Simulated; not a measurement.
Start of a relaxation of Sb2O5:

```cif
data_structure
_symmetry_space_group_name_H-M 'P6/mmm'
_symmetry_Int_Tables_number 191
_cell_length_a 6.6178
_cell_length_b 6.6178
_cell_length_c 3.9825
_cell_angle_alpha 90.000
_cell_angle_beta 90.000
_cell_angle_gamma 120.000
_cell_volume 151.05
loop_
_atom_site_label
_atom_site_type_symbol
_atom_site_symmetry_multiplicity
_atom_site_Wyckoff_symbol
_atom_site_fract_x
_atom_site_fract_y
_atom_site_fract_z
_atom_site_occupancy
Sb1 Sb 2 d 0.33333 0.66667 0.50000 1
O1 O 2 c 0.33333 0.66667 0.00000 1
O2 O 3 g 0.00000 0.50000 0.50000 1
```

Method: DFT PBE, scalar-relativistic, plane waves, PAW. Cutoff 420 eV, Gaussian smearing, Γ-centred meshes. Cell and atoms relax on a converged mesh. In metals the finer mesh still leaves noise of several meV/atom or more. The steps can't lower the symmetry of their start. No spin polarisation.

A guess keeps its type if space group and coordination stay and the shape of the cell changes little (axis ratios within about 15 %, angles within 6°); the volume may change.

Question: Does this structure survive the relaxation?

Answer: It keeps its type. The symmetry stays P6/mmm (No. 191). The volume per atom shrinks by 1.6 %, from 21.6 to 21.2 Å³. The shortest distance goes from 1.91 Å (Sb–O) to 1.92 Å (Sb–O). The ratio c/a of the conventional cell changes by a factor of 0.96. Counting neighbours within 15 % of an atom's shortest distance, the start has O 2, Sb 5 and the end O 2, Sb 5.

The last run used a 6×6×10 mesh (in the run's order of axes) for its 7-atom cell and Gaussian smearing of 0.10 eV. These runs have no spin–orbit coupling, which can matter for Sb. A later test with randomly moved atoms led to a structure 59 meV/atom lower, so this end is a saddle point or a shallow minimum.

Wall times with 7 atoms in the input, where recorded: PBE single point, 1.7 s; PBE cell relaxation, 48 s. They ran on one thread of Intel Xeon 6975P-C (Granite Rapids). Launch command: `dft run input.yaml --threads 1 --pin off --max-ram 2048MiB --backend cpu --events-out ev --progress --plain --runs-dir out`. This isn't a like-for-like benchmark. The hosts were shared, and the program was a development build.
